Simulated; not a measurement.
Molecular dynamics on a 2×2×2 supercell (16 atoms) of GaP (zincblende), relaxed with r2SCAN. Forces come from r2SCAN: a Langevin thermostat at fixed volume, 2200 K, steps of 3 fs. Spin polarisation is off, nuclei are classical, and the run is far too short for thermal averages.

```yaml
crystal:
  lattice:
    - [0.0, 5.4507985914, 5.4507985914]
    - [5.4507985914, 0.0, 5.4507985914]
    - [5.4507985914, 5.4507985914, 0.0]
  atoms:
    - { symbol: Ga, position: [0.0, 0.0, 0.0] }
    - { symbol: P, position: [0.125, 0.125, 0.125] }
    - { symbol: Ga, position: [0.0, 0.0, 0.5] }
    - { symbol: P, position: [0.125, 0.125, 0.625] }
    - { symbol: Ga, position: [0.0, 0.5, 0.0] }
    - { symbol: P, position: [0.125, 0.625, 0.125] }
    - { symbol: Ga, position: [0.0, 0.5, 0.5] }
    - { symbol: P, position: [0.125, 0.625, 0.625] }
    - { symbol: Ga, position: [0.5, 0.0, 0.0] }
    - { symbol: P, position: [0.625, 0.125, 0.125] }
    - { symbol: Ga, position: [0.5, 0.0, 0.5] }
    - { symbol: P, position: [0.625, 0.125, 0.625] }
    - { symbol: Ga, position: [0.5, 0.5, 0.0] }
    - { symbol: P, position: [0.625, 0.625, 0.125] }
    - { symbol: Ga, position: [0.5, 0.5, 0.5] }
    - { symbol: P, position: [0.625, 0.625, 0.625] }
kpoints:
  mp_grid: { grid: [2, 2, 2] }
hamiltonian:
  xc: r2scan
scf:
  occupations: { method: fermi_dirac, width: 0.19 }
md:
  ensemble: nvt_langevin
  temperature: 2200
  timestep: 3.0
  n_steps: 40
  initial_velocities: maxwell_boltzmann
  seed: 109
```

Run as `dft run input.yaml --threads 4 --pin off --max-ram 3686MiB --backend cpu --events-out ev --progress --plain --runs-dir out`. It ended after 7.6 min on 4 threads of Arm Neoverse V1, on a shared host, load about 1.0 per core; peak host memory 2 GiB.

```tsv
step	t (fs)	T (K)	free energy F from step 0 (meV/atom)	kinetic energy (meV/atom)	largest force (eV/Å)
0	0	2062	0.0	266.6	0.00
1	3	2124	6.1	274.5	0.77
2	6	1848	22.1	238.9	1.45
3	9	1584	44.7	204.7	2.08
4	12	1349	70.3	174.4	2.65
5	15	1286	94.9	166.2	3.13
6	18	1064	115.6	137.5	3.46
7	21	1019	129.0	131.7	3.46
8	24	1045	136.6	135.1	3.17
9	27	1070	143.0	138.4	3.11
10	30	1262	149.7	163.2	3.27
11	33	1210	159.3	156.4	3.32
12	36	1232	173.0	159.2	3.66
13	39	1231	185.8	159.1	3.77
14	42	1172	192.7	151.4	3.54
15	45	1039	197.8	134.3	3.43
16	48	1019	202.2	131.7	3.61
17	51	1044	203.9	135.0	3.58
18	54	1073	203.5	138.7	3.26
19	57	1231	202.0	159.2	3.23
20	60	1221	202.8	157.8	3.20
21	63	1195	205.3	154.5	3.95
22	66	1297	207.8	167.6	5.03
23	69	1240	208.8	160.2	6.18
24	72	1441	205.2	186.2	7.00
25	75	1611	195.3	208.2	7.20
26	78	1526	181.6	197.3	6.71
27	81	1645	170.0	212.6	5.82
28	84	1627	164.4	210.3	4.71
29	87	1553	165.7	200.7	3.55
30	90	1540	173.6	199.0	2.83
31	93	1605	184.9	207.5	3.05
32	96	1562	198.9	201.8	3.81
33	99	1479	211.5	191.1	4.76
34	102	1481	218.0	191.4	5.21
35	105	1621	215.4	209.6	5.08
36	108	1801	206.5	232.7	4.48
```

The temperature starts at 2062 K, is lowest at step 16 (1019 K, 48 fs) and ends at 1801 K. The atoms start on their lattice sites with kinetic energy alone, so much of it first passes into potential energy. By the last step the atoms have moved 0.25 Å in the root mean square, the drift of the whole cell taken out, 0.41 Å at most. The job's limit cut the run after 36 of 40 steps.

Positions (Å) and forces (eV/Å) at step 36:
```
Ga  -0.075  -0.162   0.077    -1.445   1.044   0.212
P    1.257   1.260   1.278     0.295   1.227   0.453
Ga   2.586   2.689  -0.253     0.153  -1.278   0.904
P    3.840   3.950   1.251     1.867  -0.887   0.242
Ga   2.786   0.043   2.555    -1.876   2.092   1.960
P    3.961   1.314   4.190    -0.482   0.859   0.306
Ga   5.310   2.743   2.879    -0.301   0.273   0.164
P    6.861   4.190   4.006    -1.602   0.153   0.184
Ga   0.028   2.630   2.989    -0.405  -0.708  -1.738
P    1.166   4.198   4.056     2.424  -0.211  -0.180
Ga   2.844   5.361   2.577    -0.744   1.275   2.324
P    4.334   6.687   4.393    -2.952   1.085  -2.667
Ga   2.404   2.777   5.417     1.015  -0.876   1.465
P    4.050   4.099   7.114     1.112  -3.461  -2.624
Ga   5.347   5.325   5.675     2.366  -1.182   1.386
P    6.676   6.738   7.196     0.573   0.595  -2.391
```
